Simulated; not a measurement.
Input and command of a calculation (plane waves; scalar-relativistic PAW potentials unless the input names others):

```yaml
crystal:
  lattice:
    - [4.6806960183, 0.0, 0.0]
    - [0.0, 4.6806960183, 0.0]
    - [0.0, 0.0, 4.6806960183]
  atoms:
    - { symbol: Mo, position: [0.0, 0.0, 0.0] }
    - { symbol: S, position: [0.5, 0.0, 0.0] }
    - { symbol: S, position: [0.0, 0.5, 0.0] }
    - { symbol: S, position: [0.0, 0.0, 0.5] }
basis:
  ecutwfc: 420
kpoints:
  mp_grid: { grid: [10, 10, 10] }
hamiltonian:
  xc: pbe
scf:
  occupations: { method: gaussian, width: 0.1 }
  max_iter: many
output:
  forces: true
  eigenvalues: true
  stress: true
```

```bash
dft run input.yaml --threads 1 --pin off --max-ram 2560MiB --backend cpu --events-out ev --progress --plain --runs-dir out
```

What is wrong with this input?

The program refuses it, because of a value of the wrong type (scf.max_iter: not typed → "many"). Without that key it is accepted.

Abridged log:
```
Error: YAML parse error: error: line 19 column 13: invalid u64
  --> <input>:19:13
   |
17 | scf:
18 |   occupations: { method: gaussian, width: 0.1 }
19 |   max_iter: many
   |             ^ invalid u64
20 | output:
21 |   forces: true
   |
```